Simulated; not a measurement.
The calculation used DFT PBE, scalar-relativistic, plane waves, PAW. Settings: cutoff 420 eV, Γ-centred meshes spaced at most about 0.3 Å⁻¹, and about 0.25 Å⁻¹ or finer for metals (2π included), Gaussian smearing. Spin is collinear.

Each guess is relaxed in cell and atoms at zero pressure, on a coarse mesh first where it starts far from rest and then on a converged one. The steps can't lower the symmetry of the start, but it can rise. Energies are static (0 K, no zero-point motion).

Two unrelaxed guesses for Ni2Cl:

A. (collinear spin from parallel moments)

```
Ni Cl
1.0
     4.13879    0.00000    0.00000
    -2.06940    3.58430    0.00000
     0.00000    0.00000    3.62549
Ni Cl
2 1
Direct
  0.33333 0.66667 0.50000
  0.66667 0.33333 0.50000
  0.00000 0.00000 0.00000
```

B. (collinear spin from parallel moments)

```
Ni Cl
1.0
     2.48103    0.00000    0.00000
    -1.24051    2.14863    0.00000
     0.00000    0.00000   12.21203
Ni Cl
2 1
Cartesian
  0.0000 1.4324 10.9647
  0.0000 1.4324 1.2473
  0.0000 0.0000 0.0000
```

Question: Which guess leads to the lower structure, and by how much?

Answer: B ends lower, by 163 meV/atom. A: P6/mmm at 17.9 Å³/atom → P6/mmm at 14.3 Å³/atom; B: P-6m2 at 21.7 Å³/atom → P-6m2 at 14.7 Å³/atom. Counting Cl atoms around Ni (those within 1.25 times the shortest such distance or 1.15 times the sum of covalent radii; the shortest distance is added where it is long for a bond), the end of A has Ni 6 from 2.8 Å and the end of B has Ni 3. End of A. Conventional cell: a = 4.112 Å, c = 2.932 Å. Ni has 3 Ni at 2.37 Å, 6 Cl at 2.79 Å and 2 Ni at 2.93 Å; Cl has 12 Ni at 2.79 Å and 2 Cl at 2.93 Å. End of B. Conventional cell: a = 2.949 Å, c = 5.860 Å. Ni is surrounded by 1 Ni at 2.27 Å, 3 Cl at 2.47 Å and 6 Ni at 2.95 Å; Cl is surrounded by 6 Ni at 2.47 Å and 6 Cl at 2.95 Å.

Ends held by symmetry can be saddle points. Neither end is the lowest form computed: that has space group P4/nmm (No. 129) and lies 0.40 eV/atom below the better end. Even the lowest of the cells shown lies +0.57 eV/atom against the elements. No Hubbard U is applied to the 3d shell of Ni. The magnetic state reached may not be the lowest. Some candidate types were left out of the draw beforehand, so a known form may be missing.
